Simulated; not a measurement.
# InClO: reading a single point

```yaml
crystal:
  lattice:
    - [3.89399, 0.00000, 0.00000]
    - [0.00000, 3.88323, 0.00000]
    - [0.00000, 0.00000, 8.25052]
  atoms:
    - { symbol: In, position: [0.00000, 0.50000, 0.07000] }
    - { symbol: In, position: [0.50000, 0.00000, 0.93000] }
    - { symbol: O, position: [0.00000, 0.00000, 0.94000] }
    - { symbol: O, position: [0.50000, 0.50000, 0.06000] }
    - { symbol: Cl, position: [0.00000, 0.00000, 0.30000] }
    - { symbol: Cl, position: [0.50000, 0.50000, 0.70000] }
```

The numbers come from plane-wave PAW DFT: PBEsol, no spin polarisation, 420 eV, 7×7×3 Γ-centred k points, cold occupations (width 0.0298 eV). Nothing was relaxed.

(1) Is there a gap, and of what kind?

(2) Is the cell too large or too small?

(3) Give the Bader charges.

(4) What is the formation energy?

(5) Which atom feels the largest force, and which way?

(6) What is the character of the valence top and the conduction bottom?

(7) Describe some of the short contacts.

Origin: a known structure type with other elements, at an estimated volume, so it need not be a known compound. Caveats: atoms or cell far from equilibrium.

## Answers

(1) The gap is 1.79 eV, indirect (the least direct gap found is 1.87 eV).

(2) The pressure is 9.7 GPa (compression positive), so with the atoms held at these fractions the cell would first expand; the forces are large, so a full relaxation may end otherwise. The principal stresses 0.5, 0.6, 27.9 GPa differ, so its shape would change too.

(3) Bader charges in e: In +1.80, Cl -0.59, O -1.21. In the mean In gives up most and O takes most.

(4) -1.05 eV an atom against the elements' usual phases (free molecules for gases, crystals otherwise, with no correction for O₂ or N₂), so it is bound against them; other compounds may still compete. Relaxing would lower it.

(5) The largest is on In1 (and as large on other atoms): 3.59 eV/Å, components (0.00, 0.00, 3.59). It makes 92° with the line to a nearest neighbour, O4 at 1.95 Å.

(6) Within 0.7 eV of the edges, the states project mainly on Cl p (87 %) below the gap and on In s (41 %), Cl p (28 %) and O s (15 %) above it.

(7) In–O at 1.95 Å: least valence density 0.81 e/Å³ and ELF 0.23 there. Cl–In at 2.71 Å: least valence density 0.28 e/Å³ and ELF 0.22 there. Cl–O at 2.97 Å: least valence density 0.14 e/Å³ and ELF 0.08 there, a closed-shell (ionic or weak) contact. Both are smooth PAW fields, read partly inside the augmentation spheres.

Run time: the run behind this (6 atoms in its input) took 62 s on one thread (processor not recorded). The program was a development build.
